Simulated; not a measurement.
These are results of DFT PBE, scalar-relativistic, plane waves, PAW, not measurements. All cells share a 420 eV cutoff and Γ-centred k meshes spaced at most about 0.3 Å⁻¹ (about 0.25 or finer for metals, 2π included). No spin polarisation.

These are static total energies at zero pressure.

Two forms of Sc₂BSb₃ were relaxed alike.

1.

```
CELL_PARAMETERS angstrom
1.94296 1.12177 10.67997
-1.94296 1.12177 10.67997
0.00000 -2.24353 10.67997
ATOMIC_POSITIONS crystal
Sc 0.33058 0.33058 0.33058
Sc 0.55291 0.55291 0.55291
B 0.79189 0.79189 0.79189
Sb 0.94062 0.94062 0.94062
Sb 0.72175 0.72175 0.72175
Sb 0.15061 0.15061 0.15061
```

2.

```
CELL_PARAMETERS angstrom
4.95891 -2.43622 0.00000
4.95891 2.43622 0.00000
-3.97185 0.00000 5.48497
ATOMIC_POSITIONS crystal
Sc 0.50850 0.50850 0.20504
Sc 0.38183 0.38183 0.64341
B 0.23717 0.23717 0.84134
Sb 0.98559 0.98559 0.45482
Sb 0.74113 0.74113 0.76510
Sb 0.14578 0.14578 0.09029
```

Question: Which is lower in energy, and by how much?

Answer: They are level within the accuracy (2 meV/atom apart, with cell 1 the lower in these runs). Cell 1 has space group R3m (No. 160), 23.3 Å³/atom and no gap on its mesh; cell 2 has space group Cm (No. 8), 22.1 Å³/atom and no gap. The shortest distance is 2.25 Å (B–Sb) in cell 1 and 2.33 Å (B–Sb) in cell 2. In cell 1, Sc on its first site has 6 Sb at 2.89–2.91 Å; B is surrounded by 1 Sb at 2.25 Å and 3 Sb at 2.39 Å; Sb on its first site has 6 Sc at 2.84–2.89 Å; 3 more sites not described. In cell 2, Sc on its first site has 1 B at 2.35 Å, 6 Sb at 3.05–3.20 Å, 1 Sc at 3.23 Å and 2 Sb at 3.55 Å; B has 2 Sb at 2.33–2.34 Å, 2 Sc at 2.35–2.47 Å and 2 Sb at 2.50 Å; Sb on its first site is surrounded by 1 B at 2.33 Å, 5 Sc at 3.05–3.34 Å and 2 Sb at 3.24 Å; 3 more sites not described. Both come from invented guesses. The lowest form computed isn't among them: it has space group P3m1 (No. 156), 23.0 Å³/atom and lies 80 meV/atom below the best shown.

For metals, differences of a few meV/atom aren't resolved. These runs have no spin–orbit coupling, which can matter for Sb. Cells relaxed within their symmetry can be saddle points. Some structure types and database cells were kept out of the candidates from the start, so a known form may be missing.
